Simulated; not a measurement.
Theory: DFT PBE, scalar-relativistic, plane waves, PAW. All cells share a 420 eV cutoff and Γ-centred k meshes spaced about 0.3 Å⁻¹ or finer (0.25 for metals, 2π included). No spin polarisation.

These are static total energies at zero pressure.

Two relaxed structures of Lu3AlAs4:

A.

Space group P4/mmm (No. 123). a = 3.976 Å, b = 3.976 Å, c = 11.297 Å, α = 90.00°, β = 90.00°, γ = 90.00°
| atom | site | symmetry | x | y | z |
| --- | --- | --- | --- | --- | --- |
| Lu | 2h | 4mm | 0.5000 | 0.5000 | 0.7515 |
| Lu | 1b | 4/mmm | 0.0000 | 0.0000 | 0.5000 |
| Al | 1a | 4/mmm | 0.0000 | 0.0000 | 0.0000 |
| As | 2g | 4mm | 0.0000 | 0.0000 | 0.2423 |
| As | 1c | 4/mmm | 0.5000 | 0.5000 | 0.0000 |
| As | 1d | 4/mmm | 0.5000 | 0.5000 | 0.5000 |

B.

Space group Cmmm (No. 65). a = 7.917 Å, b = 11.355 Å, c = 3.953 Å, α = 90.00°, β = 90.00°, γ = 90.00°
| atom | site | symmetry | x | y | z |
| --- | --- | --- | --- | --- | --- |
| Lu | 4e | ..2/m | 0.2500 | 0.7500 | 0.0000 |
| Lu | 2c | mmm | 0.5000 | 0.0000 | 0.5000 |
| Al | 2d | mmm | 0.0000 | 0.0000 | 0.5000 |
| As | 4g | 2mm | 0.2300 | 0.0000 | 0.0000 |
| As | 4j | m2m | 0.5000 | 0.2533 | 0.5000 |

Question: Which placement of the atoms is lower in energy, and by how much?

Answer: A is lower, by 8 meV/atom. The two share one framework of sites and differ in which element sits where. A has Lu and Al ordered on rock salt sites, space group P4/mmm (No. 123), 22.3 Å³/atom and no gap on its mesh; B has Lu and Al ordered on rock salt sites, space group Cmmm (No. 65), 22.2 Å³/atom and no gap. Counting As atoms around Al and Lu (those within 1.25 times the shortest such distance or 1.15 times the sum of covalent radii), A and B both have Lu 6, Al 6. Both come from trial cells of a structure search.

The k mesh leaves some 4 meV/atom of noise in the energy of each metallic cell. With atoms moved at random, A (by 5 meV/atom) fell into a lower structure. B had no clear such test and can be a saddle point.

Wall-clock times, where recorded: PBE cell relaxation (2 runs, 8 atoms), 5.8 to 7.7 min each on one thread; PBE phonon run, 15 min on 3 threads. They ran on Arm Neoverse V1. Launch command of the longest: `dft run input.yaml --threads 3 --pin off --max-ram 7680MiB --backend cpu --events-out ev --progress --plain --runs-dir out`. Each time covers all that its run computed. The hosts were shared, so the times are rough. The program was a development build.
